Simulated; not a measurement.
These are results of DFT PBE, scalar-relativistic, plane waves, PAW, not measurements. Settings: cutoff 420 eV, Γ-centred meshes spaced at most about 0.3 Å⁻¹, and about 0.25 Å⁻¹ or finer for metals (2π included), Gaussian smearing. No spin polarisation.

These are static total energies at zero pressure.

**Question.** Which of these relaxed structures of TaBi2O5 is the lowest in energy?
A.

```
Ta Bi O
1.0
    -4.53324    4.53324    3.11000
     4.53324   -4.53324    3.11000
     4.53324    4.53324   -3.11000
Ta Bi O
2 4 10
Direct
  0.22540 0.22540 0.00000
  0.77460 0.77460 0.00000
  0.17846 0.40844 0.58690
  0.59156 0.17846 0.77002
  0.40844 0.82154 0.22998
  0.82154 0.59156 0.41310
  0.75000 0.25000 0.50000
  0.47853 0.20587 0.12184
  0.35669 0.47853 0.27267
  0.20587 0.08403 0.72733
  0.08403 0.35669 0.87816
  0.91597 0.64331 0.12184
  0.79413 0.91597 0.27267
  0.64331 0.52147 0.72733
  0.52147 0.79413 0.87816
  0.25000 0.75000 0.50000
```

B.

```
Ta Bi O
1.0
    -1.91672    1.91672    8.77959
     1.91672   -1.91672    8.77959
     1.91672    1.91672   -8.77959
Ta Bi O
1 2 5
Direct
  0.01054 0.01054 0.00000
  0.34262 0.34262 0.00000
  0.69025 0.69025 0.00000
  0.11437 0.11437 0.00000
  0.98367 0.48367 0.50000
  0.48367 0.98367 0.50000
  0.25995 0.75995 0.50000
  0.75995 0.25995 0.50000
```

C.

```
Ta Bi O
1.0
     2.00518   -6.22775    0.00000
     2.00518    6.22775    0.00000
     0.00000    0.00000   10.72538
Ta Bi O
2 4 10
Direct
  0.15541 0.84459 0.75000
  0.84459 0.15541 0.25000
  0.86422 0.13578 0.59191
  0.86422 0.13578 0.90809
  0.13578 0.86422 0.40809
  0.13578 0.86422 0.09191
  0.05352 0.94648 0.61552
  0.05352 0.94648 0.88448
  0.27624 0.72376 0.89008
  0.27624 0.72376 0.60992
  0.94648 0.05352 0.38448
  0.94648 0.05352 0.11552
  0.72376 0.27624 0.39008
  0.72376 0.27624 0.10992
  0.32012 0.67988 0.25000
  0.67988 0.32012 0.75000
```

**Answer.** C. The next of these, B, lies 35 meV/atom higher. Forms: C Cmcm; B I4mm; A I4/m. Counting O atoms around Bi and Ta (those within 1.25 times the shortest such distance or 1.15 times the sum of covalent radii, 1.27 where that leaves under three; a plus sign parts nearer from farther groups): C has Ta 6, Bi 4+2; B has Ta 5, Bi 4; A has Ta 4, Bi 4+4. All come from invented guesses.

Weakly bound directions are ill-defined at this level, which has no dispersion term (I4mm), and this can change margins and order among such cells. These runs have no spin–orbit coupling, which can matter for Bi and Ta. In I4mm an odd number of electrons in the primitive cell allows no gap without spin; a larger cell or a magnetic state could open one. A magnetic state wasn't ruled out in cells without spin, among them I4mm. Cells relaxed within their symmetry can be saddle points. Some structure types and database cells were kept out of the candidates from the start, so a known form may be missing.
